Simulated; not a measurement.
Elements on the sites of an ideal zinc blende lattice, at a guessed lattice constant:

```yaml
crystal:
  lattice:
    - [-5.90052, -5.90052, 0.00000]
    - [0.00000, 5.90052, 5.90052]
    - [-5.90052, 5.90052, -5.90052]
  atoms:
    - { symbol: Si, position: [0.83333, 0.16667, 0.66667] }
    - { symbol: Si, position: [0.66667, 0.33333, 0.33333] }
    - { symbol: Si, position: [0.16667, 0.33333, 0.33333] }
    - { symbol: Si, position: [0.83333, 0.66667, 0.66667] }
    - { symbol: Si, position: [0.33333, 0.66667, 0.66667] }
    - { symbol: Si, position: [0.16667, 0.83333, 0.33333] }
    - { symbol: Ga, position: [0.50000, 0.00000, 0.00000] }
    - { symbol: Ga, position: [0.00000, 0.00000, 0.00000] }
    - { symbol: Ga, position: [0.33333, 0.16667, 0.66667] }
    - { symbol: Ga, position: [0.50000, 0.50000, 0.00000] }
    - { symbol: Ga, position: [0.00000, 0.50000, 0.00000] }
    - { symbol: Ga, position: [0.66667, 0.83333, 0.33333] }
    - { symbol: Sb, position: [0.33333, 0.16667, 0.91667] }
    - { symbol: Sb, position: [0.83333, 0.16667, 0.91667] }
    - { symbol: Sb, position: [0.66667, 0.33333, 0.58333] }
    - { symbol: Sb, position: [0.16667, 0.33333, 0.58333] }
    - { symbol: Sb, position: [0.50000, 0.50000, 0.25000] }
    - { symbol: Sb, position: [0.00000, 0.50000, 0.25000] }
    - { symbol: Sb, position: [0.33333, 0.66667, 0.91667] }
    - { symbol: Sb, position: [0.83333, 0.66667, 0.91667] }
    - { symbol: Sb, position: [0.66667, 0.83333, 0.58333] }
    - { symbol: Sb, position: [0.16667, 0.83333, 0.58333] }
    - { symbol: Sb, position: [0.50000, 0.00000, 0.25000] }
    - { symbol: Sb, position: [0.00000, 0.00000, 0.25000] }
```

Cell and atoms were relaxed without symmetry on coarser meshes and computed once more. Method: DFT PBE, scalar-relativistic, plane waves, PAW.

Cutoff 420 eV; k points 4×4×4 on the computed 24-atom cell (Γ-centred); Gaussian smearing, width 0.10 eV; no spin polarisation.

The relaxation ran on 2×2×2 (shifted) and then 3×3×2 k points with a smearing of 0.1 eV, from sites shaken by 0.02 Å.

What does the relaxation give?

A volume of 28.83 Å³/atom and no gap on the mesh. It lies 0.14 eV/atom above the elements' standard states (static lattices, no corrections for gases). The atoms leave their sites by 0.15 Å (root mean square) and 0.26 Å at most, and the cell stretches by up to 14.1 % at fixed volume, so the lattice hasn't survived.

```
Si Ga Sb
1.0
    -6.51858   -5.56512    0.47789
    -0.47724    5.56490    6.51866
    -5.93592    5.43424   -5.93538
Si Ga Sb
6 6 12
Direct
  0.84657 0.15495 0.65144
  0.67496 0.31796 0.32225
  0.16971 0.32907 0.32735
  0.84384 0.65450 0.65458
  0.34335 0.65257 0.65169
  0.18050 0.82371 0.32233
  0.50123 0.99757 0.99270
  0.00270 0.99823 0.99335
  0.33739 0.16151 0.65568
  0.50035 0.49586 0.99323
  0.00345 0.49515 0.99342
  0.67079 0.82765 0.34144
  0.32382 0.17475 0.92215
  0.82461 0.17648 0.91638
  0.66246 0.33269 0.58737
  0.15368 0.34528 0.59108
  0.49563 0.50432 0.26606
  0.98734 0.51130 0.26507
  0.32209 0.67415 0.91656
  0.82639 0.67218 0.91868
  0.65956 0.83876 0.60941
  0.16560 0.83653 0.58745
  0.49001 0.00854 0.26488
  0.99414 0.00303 0.26620
```

The final mesh leaves forces up to 0.27 eV/Å and stresses up to 0.3 GPa: the relaxation ran on a coarser mesh, so the cell's shape, its bonds and its energy belong partly to that mesh.

Spin-orbit coupling is left out, which matters for the bands of heavy elements.

Cost: 2 runs of about 41 core-minutes in all (earlier runs that led there not counted), on Arm Neoverse V2 (shared hosts).